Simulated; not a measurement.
Is this BaH₄ structure stable?

The cell was found from a structure generator's guess, not taken from experiment.

Method: DFT PBE, scalar-relativistic, plane waves, PAW. Settings of the last relaxation (5-atom cell): 420 eV, 6×6×6 k points, Gaussian smearing of 0.02 eV, no spin polarisation.

```cif
data_structure
_symmetry_space_group_name_H-M 'P 1'
_symmetry_Int_Tables_number 1
_cell_length_a 4.4159
_cell_length_b 4.4159
_cell_length_c 4.4159
_cell_angle_alpha 62.499
_cell_angle_beta 62.499
_cell_angle_gamma 62.499
_cell_volume 64.28
loop_
_atom_site_label
_atom_site_type_symbol
_atom_site_fract_x
_atom_site_fract_y
_atom_site_fract_z
_atom_site_occupancy
Ba1 Ba 0.00000 0.00000 0.00000 1
H1 H 0.53632 0.53632 0.53632 1
H2 H 0.46368 0.46368 0.46368 1
H3 H 0.25916 0.25916 0.25916 1
H4 H 0.74084 0.74084 0.74084 1
```

Energies over the elements count from the elements' standard structures at the same level (H₂ as a molecule), with no fitted energy shifts.

Task: These tests were run: energy against the elements; phonons on a 2×2×2 q mesh. What do they show?

Result:

```csv
test,result
energy against the elements,−0.283 eV/atom
phonons on a 2×2×2 q mesh,"no imaginary mode on the mesh, but the interpolation dips to 12i cm⁻¹ between its points"
```

It fails none of these tests outright. Other phases of the system weren't compared here, so this isn't yet thermodynamic stability. Undecided: phonons on a 2×2×2 q mesh (too near zero for this accuracy).

With hydrogen, zero-point motion can shift formation energies by some tens of meV/atom. The run for the phonons used a 6×6×6 k mesh.

Wall times, where recorded: PBE single point (5 atoms), 3.1 s; PBE cell relaxation (5 atoms), 16 s; PBE phonon run, 4.4 min. They ran on one thread of Arm Neoverse N1. Launch command: `dft run input.yaml --threads 1 --pin off --max-ram 2560MiB --backend cpu --events-out ev --progress --plain --runs-dir out`. Each time covers all that its run computed. The hosts were shared with other jobs. The program was a development build.
